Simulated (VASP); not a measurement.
# CuI in VASP: how settings move the LDA single point

The LDA single point of CuI (rocksalt) is repeated with altered inputs. Which of them can be trusted? This is a trial cell built on a prototype, not taken from a measured structure, and it needn't be the compound's ground state.

Program: VASP 6.6.1. PAW datasets, plane waves. Simulation only: spin-unpolarised, and no claim that this is the phase found in nature.

## (1) The system as given

The cell comes from an earlier relaxation with r2SCAN in another program.

Space group Fm-3m (No. 225), cubic; conventional cell a = 5.712 Å, 23.30 Å³ an atom. Near Cu stand 6 I at 2.86 Å; near I stand 6 Cu at 2.86 Å.

Coordinates:

```cif
data_structure
_symmetry_space_group_name_H-M 'P 1'
_symmetry_Int_Tables_number 1
_cell_length_a 4.0392
_cell_length_b 4.0392
_cell_length_c 4.0392
_cell_angle_alpha 60.000
_cell_angle_beta 60.000
_cell_angle_gamma 60.000
_cell_volume 46.60
loop_
_atom_site_label
_atom_site_type_symbol
_atom_site_fract_x
_atom_site_fract_y
_atom_site_fract_z
_atom_site_occupancy
Cu1 Cu 0.00000 0.00000 0.00000 1
I1 I 0.50000 0.50000 0.50000 1
```

## (2) The reference run

File INCAR:

```
ENCUT = 520.000000
SIGMA = 0.020000
EDIFF = 1.00e-07
GGA = CA
PREC = Accurate
IBRION = -1
ISIF = 2
ISMEAR = -1
NBANDS = 16
NELM = 120
NSW = 0
LASPH = .TRUE.
LCHARG = .FALSE.
LWAVE = .FALSE.
LREAL = .FALSE.
```

File KPOINTS:

```
KPOINTS created by Atomic Simulation Environment
0
Gamma
8 8 8
0 0 0
```

File POSCAR:

```
Cu I
 1.0000000000000000
    -0.0000000000000000    2.8561104274992553    2.8561104274992553
     2.8561104274992553   -0.0000000000000000    2.8561104274992553
     2.8561104274992553    2.8561104274992553   -0.0000000000000000
 Cu  I
   1   1
Cartesian
 -0.0000000000000000 -0.0000000000000000 -0.0000000000000000
  2.8561104274992553  2.8561104274992553  2.8561104274992553
```

A file KPOINTS_OPT adds named points for the levels; it doesn't enter the self-consistent loop.

Potentials: the recommended LDA PAW datasets, 18 valence electrons.

The run is started by

```
> mpirun -np 1 vasp_std
```

## (3) Altered input 1

Changes to INCAR since step 2:

```diff
@@ -15 +15,3 @@
 LREAL = .FALSE.
+NELECT = 17
+ALGO = VeryFast
```

KPOINTS is that of step 2.

POSCAR is that of step 2.

## (4) Altered input 2

Changes to INCAR since step 2:

```diff
@@ -9,3 +9,2 @@
 NBANDS = 16
-NELM = 120
 NSW = 0
@@ -15 +14,3 @@
 LREAL = .FALSE.
+ALGO = Normal
+NELM = 78
```

KPOINTS is that of step 2.

POSCAR is that of step 2.

## (5) Altered input 3

Changes to INCAR since step 2:

```diff
@@ -8,3 +8,2 @@
 ISMEAR = -1
-NBANDS = 16
 NELM = 120
@@ -15 +14,3 @@
 LREAL = .FALSE.
+NBANDS = 13
+ISYM = 3
```

KPOINTS is that of step 2.

POSCAR is that of step 2.

## (6) Altered input 4

Changes to INCAR since step 2:

```diff
@@ -9,3 +9,2 @@
 NBANDS = 16
-NELM = 120
 NSW = 0
@@ -15 +14,3 @@
 LREAL = .FALSE.
+ISYM = 1
+NELM = 52
```

KPOINTS is that of step 2.

POSCAR is that of step 2.

## (7) Altered input 5

File INCAR:

```
ENCUT = 520.000000
SIGMA = 0.020000
EDIFF = 1.00e-07
GGA = CA
IBRION = -1
ISIF = 2
ISMEAR = -1
NBANDS = 16
NSW = 0
LASPH = .TRUE.
LCHARG = .FALSE.
LWAVE = .FALSE.
LREAL = .FALSE.
PREC = Medium
NELM = 56
```

KPOINTS is that of step 2.

POSCAR is that of step 2.

Q: Predict the outcome of this session. Wanted: for each run, changed; ending; energy change; pressure; electronic steps; usable.

As calculated:

| run | changed | ending | energy change (meV/atom) | pressure (GPa) | gap on the mesh (eV; negative: overlap) | electronic steps | time | usable |
| --- | --- | --- | --- | --- | --- | --- | --- | --- |
| ref. | – | converged | 0 | -5.0 | -0.54 | 16 | 12 s | yes |
| 1 | NELECT = 17, ALGO = VeryFast | converged | – | -48.8 | – | 25 | 18 s | no |
| 2 | ALGO = Normal, NELM = 78 | converged | 0.0 | -5.0 | -0.54 | 16 | 11 s | yes |
| 3 | NBANDS = 13, ISYM = 3 | crashed | – | – | – | 5 | 2.8 s | no |
| 4 | ISYM = 1, NELM = 52 | converged | 0.0 | -5.0 | -0.54 | 16 | 11 s | yes |
| 5 | PREC = Medium, NELM = 56 | converged | -0.2 | -5.1 | -0.54 | 16 | 5.3 s | yes |

Of 5 altered inputs, 1 gave no result, 1 ended normally on a faulty or unsound input, 3 gave usable results. Among the usable ones with comparable energies, «PREC = Medium, NELM = 56» moves the energy most, by -0.2 meV/atom.

Timing: 6 timed runs behind this (inputs of 2 atoms; 1 unconverged or failed) lasted 2.8 to 18 s of wall time each (median 11 s), on one MPI rank of Intel Xeon 6975P-C. Of these: LDA single point, 12 s. The hosts were shared with other jobs, which can slow a run.
